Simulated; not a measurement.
**VRe2, all-electron reference calculation**

Cell: artificial VRe2 built from the fluorite structure and then distorted.

Level of theory: PBE (full-potential LAPW, scalar relativity, no spin–orbit coupling, cores by Dirac's equation, point nuclei). Coarse mesh: 2×2×2 (shift 0.5, 0.5, 0.5 mesh steps), σ = 0.15 eV (Fermi–Dirac). In metals such a mesh can move stress, forces and moments by their own size. On this fcc-type cell the shift lowers the mesh's symmetry. Spin-restricted. So it leaves out the moments that atoms of V often carry.

Lattice vectors (Å):
```
-3.0835 -0.1418  2.8293
 0.0426  3.0005  2.7301
-3.0655  3.0818 -0.1238
```

```tsv
atom	x	y	z (fractional)
V1	0.7268	0.8675	0.3832
Re2	0.9780	0.1301	0.6316
Re3	0.4673	0.6197	0.1408
```

Q: Predict the output of the run.

A: 
```
atom  Fx (eV/Å)  Fy (eV/Å)  Fz (eV/Å)
  V1      0.052      0.322      0.168
 Re2     -1.446      0.930      0.694
 Re3      1.394     -1.253     -0.862
```

Stress tensor (GPa, compression positive):
```
-14.70   2.03   4.00
  2.03 -18.60  -2.57
  4.00  -2.57 -16.34
```

| Property | Result |
| --- | --- |
| Pressure | -16.55 GPa |
| Largest force | 2.063 eV/Å |
